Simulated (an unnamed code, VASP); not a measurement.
# Cross-check of Al2W between VASP and the unnamed code, part 2 of 2

Aim: how closely do two programs agree when they are given the same cell, functional and k mesh? The cell is taken from a series of runs on this material, whose earlier steps may have relaxed, scaled, displaced or heated it; both programs get it as it stands.

VASP 6.6.1 and the unnamed code.

So far: The structure; the unnamed code: single point, PBE.

## (3) VASP: single point, PBE

Level of this step: PBE; plane waves and PAW (W, Al) (VASP).

The same cell, functional, mesh and smearing now go to VASP, with its own data sets.

Lines of VASP's logs that name or quote its potential files are left out.

INCAR reads:

```
SYSTEM = Al2W
PREC = Accurate
ENCUT = 520
EDIFF = 1E-06
NELM = 120
ISMEAR = -1
SIGMA = 0.05
LREAL = .FALSE.
ALGO = Normal
GGA = PE
NBANDS = 72
LASPH = .TRUE.
LORBIT = 11
LWAVE = .FALSE.
LCHARG = .FALSE.
ISIF = 2
GGA_COMPAT = .FALSE.
KPAR = 4
```

POSCAR reads:

```
Al2W
1.0
    8.0800000000      0.0000000000      0.0000000000
    0.0000000000      5.7134227920      0.0000000000
    0.0000000000      0.0000000000     21.1417784900
W Al
8 16
Direct
    0.0000000000      0.0000000000      0.6689020270
    0.5000000000      0.0000000000      0.6689020270
    0.0000000000      0.5000000000      0.6689020270
    0.5000000000      0.5000000000      0.6689020270
    0.2500000000      0.2500000000      0.3310979730
    0.7500000000      0.2500000000      0.3310979730
    0.2500000000      0.7500000000      0.3310979730
    0.7500000000      0.7500000000      0.3310979730
    0.2500000000      0.2500000000      0.6013412160
    0.7500000000      0.2500000000      0.6013412160
    0.2500000000      0.7500000000      0.6013412160
    0.7500000000      0.7500000000      0.6013412160
    0.0000000000      0.0000000000      0.5337804050
    0.5000000000      0.0000000000      0.5337804050
    0.0000000000      0.5000000000      0.5337804050
    0.5000000000      0.5000000000      0.5337804050
    0.2500000000      0.2500000000      0.4662195950
    0.7500000000      0.2500000000      0.4662195950
    0.2500000000      0.7500000000      0.4662195950
    0.7500000000      0.7500000000      0.4662195950
    0.0000000000      0.0000000000      0.3986587840
    0.5000000000      0.0000000000      0.3986587840
    0.0000000000      0.5000000000      0.3986587840
    0.5000000000      0.5000000000      0.3986587840
```

KPOINTS reads:

```
Automatic mesh
0
Gamma
6 8 1
0 0 0
```

PAW data sets: W and Al (PBE family, release 64).

On the command line:

```console
$ mpirun -np 4 vasp_std
```

Numbers of over 12 decimals in the logs are rounded to 6 here.

Output:

```text
[banner, memory and clock lines left out]
running    4 mpi-ranks, on    1 nodes
 distrk:  each k-point on    1 cores,    4 groups
 distr:  one band on    1 cores,    1 groups

 POSCAR found type information on POSCAR W Al
 POSCAR found :  2 types and      24 ions
|                                                                             |
|               ----> ADVICE to this user running VASP <----                  |
|                                                                             |
|     You have a (more or less) 'large supercell' and for larger cells it     |
|     might be more efficient to use real-space projection operators.         |
|     Therefore, try LREAL= Auto in the INCAR file.                           |
|     Mind: For very accurate calculation, you might also keep the            |
|     reciprocal projection scheme (i.e. LREAL=.FALSE.).                      |
|                                                                             |

 LDA part: xc-table for (Slater+PW92), standard interpolation
 POSCAR, INCAR and KPOINTS ok, starting setup
 FFT: planning ... GRIDC
 FFT: planning ... GRID_SOFT
 FFT: planning ... GRID
 WAVECAR not read
 entering main loop
       N       E                     dE             d eps       ncg     rms          rms(c)
DAV:   1     0.326076231703E+03    0.32608E+03   -0.31416E+04  2880   0.101E+03
DAV:   2    -0.109805176540E+03   -0.43588E+03   -0.40452E+03  3944   0.180E+02
DAV:   3    -0.155346227701E+03   -0.45541E+02   -0.42755E+02  4016   0.501E+01
DAV:   4    -0.158937492997E+03   -0.35913E+01   -0.34829E+01  4736   0.134E+01
DAV:   5    -0.159066343405E+03   -0.12885E+00   -0.12733E+00  4680   0.265E+00    0.343E+01
DAV:   6    -0.159005516933E+03    0.60826E-01   -0.23660E+02  3832   0.318E+01    0.158E+01
DAV:   7    -0.141500822452E+03    0.17505E+02   -0.86704E+01  3776   0.258E+01    0.110E+01
DAV:   8    -0.140378145638E+03    0.11227E+01   -0.13271E+01  3728   0.826E+00    0.349E+00
DAV:   9    -0.140279381273E+03    0.98764E-01   -0.15996E+00  4344   0.300E+00    0.923E-01
DAV:  10    -0.140272922784E+03    0.64585E-02   -0.63892E-02  4544   0.704E-01    0.645E-01
DAV:  11    -0.140269395249E+03    0.35275E-02   -0.18766E-02  3816   0.335E-01    0.172E-01
DAV:  12    -0.140269627639E+03   -0.23239E-03   -0.32199E-03  4480   0.156E-01    0.727E-02
DAV:  13    -0.140269560219E+03    0.67419E-04   -0.50311E-04  4160   0.596E-02    0.485E-02
DAV:  14    -0.140269558995E+03    0.12244E-05   -0.20963E-04  3936   0.332E-02    0.263E-02
DAV:  15    -0.140269606578E+03   -0.47584E-04   -0.66283E-05  4032   0.204E-02    0.116E-02
DAV:  16    -0.140269678227E+03   -0.71648E-04   -0.37487E-05  3424   0.129E-02    0.740E-03
DAV:  17    -0.140269720046E+03   -0.41820E-04   -0.18952E-05  3360   0.671E-03    0.442E-03
DAV:  18    -0.140269786986E+03   -0.66940E-04   -0.13444E-05  3672   0.715E-03    0.518E-03
DAV:  19    -0.140269837073E+03   -0.50087E-04   -0.20310E-06  2424   0.300E-03    0.210E-03
DAV:  20    -0.140269871637E+03   -0.34564E-04   -0.18965E-06  2392   0.249E-03    0.851E-04
DAV:  21    -0.140269881828E+03   -0.10192E-04   -0.47575E-07  2176   0.142E-03    0.619E-04
DAV:  22    -0.140269885906E+03   -0.40777E-05   -0.25185E-07  2128   0.951E-04    0.265E-04
DAV:  23    -0.140269886422E+03   -0.51562E-06   -0.56844E-08  1976   0.524E-04
   1 F= -.14026989E+03 E0= -.14015864E+03  d E =-.222493E+00
```

OUTCAR, selected parts (step 3):

```text
ion  position               nearest neighbor table
   1  0.000  0.000  0.669-   3 2.86   3 2.86  10 2.86  11 2.86  12 2.86   9 2.86  13 2.86
   2  0.500  0.000  0.669-   4 2.86   4 2.86  10 2.86  11 2.86  12 2.86   9 2.86  14 2.86
   3  0.000  0.500  0.669-   1 2.86   1 2.86  10 2.86  11 2.86  12 2.86   9 2.86  15 2.86
   4  0.500  0.500  0.669-   2 2.86   2 2.86  10 2.86  11 2.86  12 2.86   9 2.86  16 2.86
   5  0.250  0.250  0.331-   7 2.86   7 2.86  22 2.86  23 2.86  24 2.86  21 2.86  17 2.86
   6  0.750  0.250  0.331-   8 2.86   8 2.86  22 2.86  23 2.86  24 2.86  21 2.86  18 2.86
   7  0.250  0.750  0.331-   5 2.86   5 2.86  22 2.86  23 2.86  24 2.86  21 2.86  19 2.86
   8  0.750  0.750  0.331-   6 2.86   6 2.86  22 2.86  23 2.86  24 2.86  21 2.86  20 2.86
   9  0.250  0.250  0.601-  17 2.86  11 2.86  11 2.86   4 2.86   1 2.86  13 2.86  14 2.86  15 2.86
                            16 2.86   2 2.86   3 2.86
  10  0.750  0.250  0.601-  18 2.86  12 2.86  12 2.86   4 2.86   1 2.86  13 2.86  14 2.86  15 2.86
                            16 2.86   2 2.86   3 2.86
  11  0.250  0.750  0.601-  19 2.86   9 2.86   9 2.86   4 2.86   1 2.86  13 2.86  14 2.86  15 2.86
                            16 2.86   2 2.86   3 2.86
  12  0.750  0.750  0.601-  20 2.86  10 2.86  10 2.86   4 2.86   1 2.86  13 2.86  14 2.86  15 2.86
                            16 2.86   2 2.86   3 2.86
  13  0.000  0.000  0.534-  21 2.86  18 2.86  19 2.86  20 2.86  17 2.86  15 2.86  15 2.86  12 2.86
                             9 2.86  10 2.86  11 2.86   1 2.86
  14  0.500  0.000  0.534-  22 2.86  18 2.86  19 2.86  20 2.86  17 2.86  16 2.86  16 2.86  12 2.86
                             9 2.86  10 2.86  11 2.86   2 2.86
  15  0.000  0.500  0.534-  23 2.86  18 2.86  19 2.86  20 2.86  17 2.86  13 2.86  13 2.86  12 2.86
                             9 2.86  10 2.86  11 2.86   3 2.86
  16  0.500  0.500  0.534-  24 2.86  18 2.86  19 2.86  20 2.86  17 2.86  14 2.86  14 2.86  12 2.86
                             9 2.86  10 2.86  11 2.86   4 2.86
  17  0.250  0.250  0.466-   9 2.86  13 2.86  14 2.86  15 2.86  16 2.86  19 2.86  19 2.86  22 2.86
                            23 2.86  24 2.86  21 2.86   5 2.86
  18  0.750  0.250  0.466-  10 2.86  13 2.86  14 2.86  15 2.86  16 2.86  20 2.86  20 2.86  22 2.86
                            23 2.86  24 2.86  21 2.86   6 2.86
  19  0.250  0.750  0.466-  11 2.86  13 2.86  14 2.86  15 2.86  16 2.86  17 2.86  17 2.86  22 2.86
                            23 2.86  24 2.86  21 2.86   7 2.86
  20  0.750  0.750  0.466-  12 2.86  13 2.86  14 2.86  15 2.86  16 2.86  18 2.86  18 2.86  22 2.86
                            23 2.86  24 2.86  21 2.86   8 2.86
  21  0.000  0.000  0.399-  13 2.86  23 2.86  23 2.86   8 2.86   5 2.86  17 2.86  18 2.86  19 2.86
                            20 2.86   6 2.86   7 2.86
  22  0.500  0.000  0.399-  14 2.86  24 2.86  24 2.86   8 2.86   5 2.86  17 2.86  18 2.86  19 2.86
                            20 2.86   6 2.86   7 2.86
  23  0.000  0.500  0.399-  15 2.86  21 2.86  21 2.86   8 2.86   5 2.86  17 2.86  18 2.86  19 2.86
                            20 2.86   6 2.86   7 2.86
  24  0.500  0.500  0.399-  16 2.86  22 2.86  22 2.86   8 2.86   5 2.86  17 2.86  18 2.86  19 2.86
                            20 2.86   6 2.86   7 2.86

  LATTYP: Found a simple orthorhombic cell.
 ALAT       =     5.7134227920
 B/A-ratio  =     1.4142135624
 C/A-ratio  =     3.7003700338

 Subroutine GETGRP returns: Found  8 space group operations
 (whereof  4 operations were pure point group operations)

The static configuration has the point symmetry C_2v.
 The point group associated with its full space group is D_2h.

 Found     20 irreducible k-points:

   k-points           NKPTS =     20   k-points in BZ     NKDIM =     20   number of bands    NBANDS=     72

   dimension x,y,z NGX =    60 NGY =   42 NGZ =  160
   dimension x,y,z NGXF=   120 NGYF=   84 NGZF=  320

   ENCUT  =  520.0 eV  38.22 Ry    6.18 a.u.  15.02 10.62 39.31*2*pi/ulx,y,z

   NELECT =      96.0000    total number of electrons

 k-points in reciprocal lattice and weights: Automatic mesh
   0.00000000  0.00000000  0.00000000       0.021
   0.16666667  0.00000000  0.00000000       0.042
   0.33333333  0.00000000  0.00000000       0.042
   0.50000000  0.00000000  0.00000000       0.021
   0.00000000  0.12500000  0.00000000       0.042
   0.16666667  0.12500000  0.00000000       0.083
   0.33333333  0.12500000  0.00000000       0.083
   0.50000000  0.12500000  0.00000000       0.042
   0.00000000  0.25000000  0.00000000       0.042
[...]
0.33333333  0.50000000  0.00000000       0.042
   0.50000000  0.50000000  0.00000000       0.021

 average (electrostatic) potential at core
       1 -45.4228       2 -45.4228       3 -45.4228       4 -45.4228       5 -45.4228
       6 -45.4228       7 -45.4228       8 -45.4228       9 -79.9097      10 -79.9097
      11 -79.9097      12 -79.9097      13 -80.1211      14 -80.1211      15 -80.1211
      16 -80.1211      17 -80.1211      18 -80.1211      19 -80.1211      20 -80.1211
      21 -79.9097      22 -79.9097      23 -79.9097      24 -79.9097

 E-fermi :   0.3766

 k-point     1 :       0.0000    0.0000    0.0000
  band No.  band energies     occupation
    ...
     44       0.1440      1.98110
     45       0.1911      1.95222
     46       0.2478      1.85863
     47       0.3681      1.08502
     48       0.3681      1.08502
     49       0.4695      0.26977
     50       0.4695      0.26977
     51       0.5906      0.02729
     52       0.7381      0.00145
     53       0.7381      0.00145
    ...

 k-point     2 :       0.1667    0.0000    0.0000
  band No.  band energies     occupation
    ...
     44       0.2066      1.93541
     45       0.2066      1.93541
     46       0.3265      1.46303
     47       0.3490      1.26944
     48       0.3490      1.26944
     49       0.4607      0.31375
     50       0.5677      0.04284
     51       0.9132      0.00004
     52       1.1373      0.00000
     53       1.2182      0.00000
    ...

 k-point     3 :       0.3333    0.0000    0.0000
  band No.  band energies     occupation
    ...
     41      -0.2693      2.00000
     42      -0.2693      2.00000
     43       0.0004      1.99892
     44       0.0004      1.99892
     45       0.1160      1.98916
     46       0.4433      0.41684
     47       0.5779      0.03505
     48       0.6166      0.01632
     49       0.6892      0.00385
     50       0.6892      0.00385
    ...

  Total      -39.0065194    -40.7270947    -40.3496649      0.0000000      0.0000000      0.0000000
  in kB      -64.0322172    -66.8566744    -66.2370943      0.0000000      0.0000000      0.0000000
  external PRESSURE =     -65.7086620 kB  Pullay stress =       0.0000000 kB

  energy-cutoff  :      520.00
  volume of cell :      976.00
      direct lattice vectors                 reciprocal lattice vectors
     8.080000000  0.000000000  0.000000000     0.123762376  0.000000000  0.000000000
     0.000000000  5.713422792  0.000000000     0.000000000  0.175026431  0.000000000
     0.000000000  0.000000000 21.141778490     0.000000000  0.000000000  0.047299710

 POSITION                                       TOTAL-FORCE (eV/Angst)
 -----------------------------------------------------------------------------------
      0.00000      0.00000     14.14178         0.000000     -0.000000     -2.362001
      4.04000      0.00000     14.14178        -0.000000     -0.000000     -2.362001
      0.00000      2.85671     14.14178         0.000000      0.000000     -2.362001
      4.04000      2.85671     14.14178        -0.000000      0.000000     -2.362001
      2.02000      1.42836      7.00000        -0.000000      0.000000      2.362001
      6.06000      1.42836      7.00000        -0.000000      0.000000      2.362001
      2.02000      4.28507      7.00000        -0.000000     -0.000000      2.362001
      6.06000      4.28507      7.00000        -0.000000     -0.000000      2.362001
      2.02000      1.42836     12.71342         0.000000     -0.000000      1.400523
      6.06000      1.42836     12.71342         0.000000      0.000000      1.400523
      2.02000      4.28507     12.71342         0.000000     -0.000000      1.400523
      6.06000      4.28507     12.71342         0.000000     -0.000000      1.400523
      0.00000      0.00000     11.28507        -0.000000     -0.000000      0.561607
      4.04000      0.00000     11.28507        -0.000000      0.000000      0.561607
      0.00000      2.85671     11.28507        -0.000000      0.000000      0.561607
      4.04000      2.85671     11.28507         0.000000      0.000000      0.561607
      2.02000      1.42836      9.85671         0.000000     -0.000000     -0.561607
      6.06000      1.42836      9.85671         0.000000      0.000000     -0.561607
      2.02000      4.28507      9.85671         0.000000     -0.000000     -0.561607
      6.06000      4.28507      9.85671        -0.000000     -0.000000     -0.561607
      0.00000      0.00000      8.42836         0.000000      0.000000     -1.400523
      4.04000      0.00000      8.42836        -0.000000      0.000000     -1.400523
      0.00000      2.85671      8.42836         0.000000     -0.000000     -1.400523
      4.04000      2.85671      8.42836        -0.000000      0.000000     -1.400523
 -----------------------------------------------------------------------------------
    total drift:                                0.000000      0.000000      0.000000

  FREE ENERGIE OF THE ION-ELECTRON SYSTEM (eV)
  ---------------------------------------------------
  free  energy   TOTEN  =      -140.2698864218 eV

  energy  without entropy=     -140.0473932406  energy(sigma->0) =     -140.15863983

 total charge
# of ion       s       p       d       tot
------------------------------------------
    1        0.598   0.301   3.884   4.783
    2        0.598   0.301   3.884   4.783
    3        0.598   0.301   3.884   4.783
    4        0.598   0.301   3.884   4.783
    5        0.598   0.301   3.884   4.783
    6        0.598   0.301   3.884   4.783
    7        0.598   0.301   3.884   4.783
    8        0.598   0.301   3.884   4.783
    9        0.404   0.349   0.000   0.753
   10        0.404   0.349   0.000   0.753
   11        0.404   0.349   0.000   0.753
   12        0.404   0.349   0.000   0.753
   13        0.415   0.354   0.000   0.770
   14        0.415   0.354   0.000   0.770
   15        0.415   0.354   0.000   0.770
   16        0.415   0.354   0.000   0.770
   17        0.415   0.354   0.000   0.770
   18        0.415   0.354   0.000   0.770
   19        0.415   0.354   0.000   0.770
   20        0.415   0.354   0.000   0.770
   21        0.404   0.349   0.000   0.753
   22        0.404   0.349   0.000   0.753
   23        0.404   0.349   0.000   0.753
   24        0.404   0.349   0.000   0.753
--------------------------------------------------
tot         11.332   8.039  31.073  50.444

[... 3 further parts left out ...]
```

The data set W keeps the semicore shell frozen, which is cheaper and a little less accurate.

## (4) Side by side

Known differences besides the potentials themselves: the data sets hold 160 valence electrons in the unnamed code (on its default PAW (the set named soft_2) files) and 96 in VASP; the cutoff is 420 eV in the unnamed code and 520 eV in VASP. Total energies have different zeros and are not compared.

Forces on 7 of the 24 atoms, those with the largest forces and the largest differences (eV/Å; atoms numbered as in POSCAR):

```csv
atom,"unnamed code x, y, z","VASP x, y, z"
W1,"0.000, 0.000, -2.307","0.000, 0.000, -2.362"
W2,"0.000, 0.000, -2.307","0.000, 0.000, -2.362"
W3,"0.000, 0.000, -2.307","0.000, 0.000, -2.362"
W4,"0.000, 0.000, -2.307","0.000, 0.000, -2.362"
W5,"0.000, 0.000, 2.307","0.000, 0.000, 2.362"
W6,"0.000, 0.000, 2.307","0.000, 0.000, 2.362"
W7,"0.000, 0.000, 2.307","0.000, 0.000, 2.362"
```

The forces differ by 22 meV/Å r.m.s., which is 2.4 % of the r.m.s. force of 0.934 eV/Å (both taken over all components). Where the cell holds vacuum, a pressure given here is an average over it and none of the material.

## (5) Summary of results

```yaml
r_m_s_force_difference_single_point_pbe: 2.4 % of the r.m.s. force
```

**Reading.** The r.m.s. force difference is 2.4 % of the r.m.s. force (single point, PBE), within the 3 % picked in this series as the mark of a large difference. The data sets hold unlike numbers of valence electrons (160 in the unnamed code and 96 in VASP), so part of the differences may come from the potentials. How closely two codes agree says nothing of how well the functional describes the real material.

[Lines on the potential files, build, host, timing and source positions are cut from VASP's logs without a mark.]

[Logs are printed without paths, hosts, clocks, repeated set-up lines and the standing remarks that a program may print on its own settings, such as how far it seeks lower states.]

[Hosts, paths, dates, database ids (printed as entryN), source tags and the programs' standing remarks are cut or masked in the printed files.]

[VASP runs that did not converge can be left out without a line of their own.]
